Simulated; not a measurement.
SnGeO4: rattling a relaxed structure

The cell was found from a structure generator's guess, not taken from experiment.

Method: DFT PBE, scalar-relativistic, plane waves, PAW. Plane waves to 420 eV, a k mesh through Γ of 6×6×10 on the computed 6-atom cell and Gaussian smearing (0.02 eV); no spin polarisation.

The cell below (6 atoms, space group Cmmm (No. 65)) is relaxed within its symmetry.

```xyz
6
Lattice="3.2631 -3.3208 0.0000 3.2631 3.3208 0.0000 0.0000 0.0000 3.0826" Properties=species:S:1:pos:R:3 pbc="T T T"
Sn    0.0000    0.0000    1.5413
Ge    3.2631    0.0000    0.0000
O     3.2631    1.2141    1.5413
O     1.3525    0.0000    0.0000
O     5.1736    0.0000    0.0000
O     3.2631   -1.2141    1.5413
```

For the test a repeat of it with 12 atoms (edges 3.08, 4.66, 9.31 Å) was strained at random (σ = 1.5 % a component), the atoms were moved at random (σ = 0.10 Å), and all was relaxed again on a coarse 4×4×2 mesh (in the run’s order of axes) with 0.10 eV smearing, with no symmetry imposed.

Task: Is the structure stable against such a distortion?

Result: It returns, within 1 meV/atom of the unmoved cell on that mesh and with the same symmetry when read at 0.1 Å (C2/m at 0.01 Å, so small strains and shifts remain). No instability shows in this cell; modes of other wave vectors, which need another repeat, aren't tested.

Wall times, where recorded: PBE single point (12 atoms), 3.2 s; PBE cell relaxation (2 runs, 6 to 12 atoms), 13 to 42 s each. They ran on one thread of AMD EPYC 9R45 (Zen 5). The times give a sense of scale, and aren't a controlled comparison. The hosts were shared with other jobs. The program was a development build.
